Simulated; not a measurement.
## Polymorphs of Ta2Nb3B

The calculation used DFT PBE, scalar-relativistic, plane waves, PAW. Settings: cutoff 420 eV, Γ-centred meshes spaced at most about 0.3 Å⁻¹, and about 0.25 Å⁻¹ or finer for metals (2π included), Gaussian smearing. No spin polarisation.

Energies over the elements count from the elements' standard structures at the same level, with no fitted energy shifts.

These are static total energies at zero pressure. The comparison covers the computed candidates alone. Spin–orbit coupling, which can matter for Ta, is left out.

Invented guesses were relaxed alike, and ends that match in structure were merged. ΔE counts from the first row. Coordination counts Nb or Ta atoms around B (for each partner element, those within 1.25 times its shortest distance or 1.15 times the sum of covalent radii, where it is the nearest in units of that sum or under 1.3). The ends were matched against large subsets of the Crystallography Open Database and the Materials Project, so a missing match doesn't prove that a structure is unreported.

```tsv
#	reached from	type and space group	atoms	Å³/atom	coordination	ΔE (meV/atom)	gap on mesh (eV)	in databases
1	a cell proposed by chemical analogy	I4/mmm (No. 139)	6	16.7	B 6	0	0.00	no match
2	Pr3MgAl2 type (P4/mmm)	P4/mmm (No. 123)	6	16.1	B 10	67	0.00	no match
3	Zr3TiCu2 type (P4mm)	P4mm (No. 99)	6	16.1	B 10	81	0.00	no match
4	a cell proposed by chemical analogy	R-3m (No. 166)	6	16.9	B 6	106	0.00	no match
```

The lowest: Space group I4/mmm (No. 139), tetragonal, a = 3.273 Å, c = 18.742 Å. Ta is surrounded by 4 Ta at 2.83 Å, 4 Nb at 2.85 Å, 4 Ta at 3.27 Å and 1 Nb at 3.29 Å; Nb on a site of symmetry 4mm is surrounded by 1 B at 2.21 Å, 4 Ta at 2.85 Å, 8 Nb at 3.20–3.27 Å and 1 Ta at 3.29 Å; around Nb on a site of symmetry 4/mmm lie 4 B at 2.31 Å and 12 Nb at 3.20–3.27 Å; B has 6 Nb at 2.21–2.31 Å. Its energy over the elements is −0.08 eV/atom. It lies below the elements, which doesn't yet make it stable against other compounds or structures. An observed structure of this formula, if there is one, may be missing.

```
Ta Nb B
1.0
    -1.63651    1.63651    9.37104
     1.63651   -1.63651    9.37104
     1.63651    1.63651   -9.37104
Ta Nb B
2 3 1
Direct
  0.79351 0.79351 0.00000
  0.20649 0.20649 0.00000
  0.61781 0.61781 0.00000
  0.38219 0.38219 0.00000
  0.00000 0.00000 0.00000
  0.50000 0.50000 0.00000
```

The second: Space group P4/mmm (No. 123), tetragonal, a = 3.247 Å, c = 9.163 Å. Ta has 8 Nb at 2.84–2.85 Å, 1 B at 2.90 Å and 5 Ta at 3.25–3.36 Å; Nb on a site of symmetry 4mm is surrounded by 1 Nb at 2.45 Å, 4 B at 2.60 Å, 4 Ta at 2.84 Å and 5 Nb at 3.25–3.35 Å; around Nb on a site of symmetry 4/mmm lie 8 Ta at 2.85 Å and 6 Nb at 3.25–3.35 Å; B has 8 Nb at 2.60 Å, 2 Ta at 2.90 Å and 4 B at 3.25 Å. Counting Nb or Ta atoms around B, the first has B 6 and the second has B 10. Cells relaxed within their symmetry can be saddle points.

Space group P4/mmm (No. 123). a = 3.247 Å, b = 3.247 Å, c = 9.163 Å, α = 90.00°, β = 90.00°, γ = 90.00°
```
atom  site  symmetry       x       y       z
  Ta    2g       4mm  0.0000  0.0000  0.3164
  Nb    2h       4mm  0.5000  0.5000  0.1339
  Nb    1d     4/mmm  0.5000  0.5000  0.5000
   B    1a     4/mmm  0.0000  0.0000  0.0000
```

Some structure types and database cells were kept out of the candidates from the start, so a known form may be missing.
